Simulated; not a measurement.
Computed with an electronic-structure code, DFT PBE, scalar-relativistic, plane waves, PAW. Settings: cutoff 420 eV, Γ-centred meshes spaced at most about 0.3 Å⁻¹, and about 0.25 Å⁻¹ or finer for metals (2π included), Gaussian smearing. No spin polarisation.

Temperature and zero-point effects are left out.

Two relaxed structures of Be2Cd4Te:

A.

Space group Fd-3m:1 (No. 227). a = 11.115 Å, b = 11.115 Å, c = 11.115 Å, α = 90.00°, β = 90.00°, γ = 90.00°
| atom | site | symmetry | x | y | z |
| --- | --- | --- | --- | --- | --- |
| Be | 16d | .-3m | 0.1250 | 0.8750 | 0.3750 |
| Cd | 32e | .3m | 0.3969 | 0.3969 | 0.3969 |
| Te | 8a | -43m | 0.2500 | 0.2500 | 0.2500 |

B.

Space group I4/mmm (No. 139). a = 4.252 Å, b = 4.252 Å, c = 16.186 Å, α = 90.00°, β = 90.00°, γ = 90.00°
| atom | site | symmetry | x | y | z |
| --- | --- | --- | --- | --- | --- |
| Be | 4e | 4mm | 0.5000 | 0.5000 | 0.2450 |
| Cd | 8g | 2mm. | 0.5000 | 0.0000 | 0.3543 |
| Te | 2a | 4/mmm | 0.0000 | 0.0000 | 0.0000 |

Question: Which form is favoured at zero pressure, and by what margin per atom?

Answer: B is lower, by 132 meV/atom. A has space group Fd-3m (No. 227), 24.5 Å³/atom and no gap on its mesh; B has space group I4/mmm (No. 139), 20.9 Å³/atom and no gap. Counting Be or Cd atoms around Te (for each partner element, those within 1.25 times its shortest distance or 1.15 times the sum of covalent radii, where it is the nearest in units of that sum or under 1.3), A has Te 4 and B has Te 8. The denser one is the lower, and pressure would at first widen the difference. Even the lower one lies +0.24 eV/atom against the reference forms of the elements (uncorrected), so neither is stable at this level. In A, Be is surrounded by 6 Cd at 2.56 Å; Cd is surrounded by 3 Be at 2.56 Å, 1 Te at 2.83 Å and 3 Cd at 3.24 Å; around Te lie 4 Cd at 2.83 Å. In B, around Be lie 8 Cd at 2.67–2.77 Å and 4 Be at 3.01 Å; around Cd lie 4 Be at 2.67–2.77 Å, 4 Cd at 3.01 Å, 2 Te at 3.17 Å and 1 Cd at 3.38 Å; around Te lie 8 Cd at 3.17 Å. Both come from invented guesses. The lowest form computed isn't among them: it has space group P-1 (No. 2), 21.8 Å³/atom and lies 56 meV/atom below the best shown.

Spin–orbit coupling, which can matter for Te, is left out. Cells relaxed within their symmetry can be saddle points. Some structure types and database cells were kept out of the candidates from the start, so a known form may be missing.
